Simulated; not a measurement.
# GeS: a single-point run

The task is a single-point run on GeS. The structure is shown as the input types it. The cell is built on a prototype (rocksalt) and needn't be the phase found in nature.

Program: an electronic-structure code. Level of theory: density functional or hybrid calculation with the settings of its input, plane waves (as first typed). These are calculated values, not measurements.

1 further run of the same task is left out (it didn't finish).

## (1) The starting structure

Symmetry: Fm-3m, No. 225, cubic system. The conventional cell has a = 5.393 Å, b = 5.393 Å, c = 5.393 Å, α = 90.00°, β = 90.00°, γ = 90.00°. Ge (site symmetry m-3m) is surrounded by 6 S at 2.70 Å. S (site symmetry m-3m) has 6 Ge at 2.70 Å as nearest neighbours.

Structure file:

```xyz
2
Lattice="0.0000 2.6967 2.6967 2.6967 0.0000 2.6967 2.6967 2.6967 0.0000" Properties=species:S:1:pos:R:3 pbc="T T T"
Ge    0.0000    0.0000    0.0000
S     2.6967    2.6967    2.6967
```

## (2) Input and run

input.yaml

```yaml
crystal:
  lattice:
    - [0.0, 2.696718612, 2.696718612]
    - [2.696718612, 0.0, 2.696718612]
    - [2.696718612, 2.696718612, 0.0]
  atoms:
    - { symbol: Ge, position: [0.0, 0.0, 0.0] }
    - { symbol: S, position: [0.5, 0.5, 0.5] }
kpoints:
  mp_grid: { grid: [6, 6, 6] }
hamiltonian:
  xc: pbe
scf:
  occupations: { method: fixed }
  n_extra_bands: 4
  max_iter: 97
output:
  forces: true
  stress: true
  eigenvalues: true
basis:
  ecutwfc: 120
```

Command:

```console
$ dft run input.yaml --threads 4 --pin off --max-ram 3686MiB --backend cpu --events-out ev --progress --plain --runs-dir out
```

Q: Will this input give a usable result? If not, why, and what should change?

This run ends as converged, with warnings (cutoff below recommended, metallic iterate). It gives a pressure of -37 GPa, which is large.

The suspect setting: basis.ecutwfc is 120. The basis cutoff is far too low: the plane waves can't represent the orbitals near the cores. The potentials' recommended cutoff is 420 eV.

To check: delete basis.ecutwfc (the default then holds).

Run times: of two timed runs behind this (inputs of 2 atoms), the shorter took 0.55 s of wall time and the longer 0.91 s, on 4 threads of Arm Neoverse N1. For example: PBE single point, 0.91 s. The hosts were shared, and the program was a development build.
